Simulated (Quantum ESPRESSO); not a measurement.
Crystal: TiAs.

```
CELL_PARAMETERS angstrom
1.82687 -2.42817 0.00000
1.82687 2.42817 0.00000
0.00000 0.00000 3.54223
ATOMIC_POSITIONS crystal
Ti 0.00000 0.00000 0.00000
As 0.50000 0.50000 0.50000
```

The cell was built by a generator and needn't be a form met in nature.

* Program: Quantum ESPRESSO 7.5
* Task: single point
* Functional: PBE
* Potentials or basis: SSSP 1.3 efficiency PBE
* Cutoff: 748 eV
* Density cutoff: 5987 eV
* k mesh: 9 × 9 × 8
* Occupations: fermi-dirac, width 0.05 eV
* Spin: no spin polarisation

On this cell: pressure 6.8 GPa; largest force under 0.003 eV/Å; band gap on the k mesh none (metal or under the smearing width).

The same run follows on a disturbed copy (atoms moved at random, drawn with an rms of 0.05 Å):

```xyz
2
Lattice="1.8269 -2.4282 0.0000 1.8269 2.4282 0.0000 0.0000 0.0000 3.5422" Properties=species:S:1:pos:R:3 pbc="T T T"
Ti    0.0114   -0.0107    0.0626
As    1.7949    0.0224    1.7491
```

Problem. What changes?

Solution. The energy (extrapolated to zero smearing) moves by +22.9 meV/atom; pressure 7.7 GPa; largest force 0.977 eV/Å; band gap on the k mesh none (metal or under the smearing width).

Forces on the atoms (eV/Å):
```
Ti  -0.451 -0.050 -0.866
As   0.451  0.050  0.866
```

Stress tensor (GPa, compression positive):
```
 8.01  0.05  0.83
 0.05  7.55 -0.09
 0.83 -0.09  7.42
```

Cost: of two timed runs behind this (PBE single point; inputs of 2 atoms), the shorter took 39 s of wall time and the longer 90 s, on one thread of Arm Neoverse V1. Launch command of the longer: `OMP_NUM_THREADS=1 pw.x -in pw.in > pw.out`. The hosts were shared with other jobs.
